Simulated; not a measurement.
Cu Kα1 powder pattern (kinematic, no thermal factors).
```csv
2θ (°),relative intensity,assignment
19.25,1,1 1 0
23.63,100,1 1 1
30.66,2,2 1 0
33.67,1,2 1 1
39.07,79,2 2 0
46.17,48,3 1 1
56.45,13,4 0 0
62.04,19,3 3 1
70.79,25,4 2 2
75.81,14,5 1 1
83.95,8,4 4 0
88.77,14,5 3 1
```

The pattern is computed from a structure relaxed with DFT PBE, scalar-relativistic, plane waves, PAW. No spin polarisation. Its elements are Cd, Se, Te.

Task: Give the structure.

Result: Cd$_{4}$Te$_{3}$Se.
Space group P-43m (No. 215). a = 6.515 Å, b = 6.515 Å, c = 6.515 Å, α = 90.00°, β = 90.00°, γ = 90.00°
```csv
atom,site,symmetry,x,y,z
Cd,4e,.3m,0.7587,0.7587,0.2413
Te,3c,-42.m,0.0000,0.5000,0.5000
Se,1a,-43m,0.0000,0.0000,0.0000
```

A pattern alone doesn't exclude other cells with like lines; this is the one computed.

The cell was found from a structure generator's guess, not taken from experiment.

Time and hardware: of two of the runs behind this (inputs of 8 atoms), the shorter needed 5 min of wall time and the longer 8.5 min, on one thread of Intel Xeon at 2.5 GHz (Skylake/Cascade Lake). The hosts were shared, and the program was a development build.
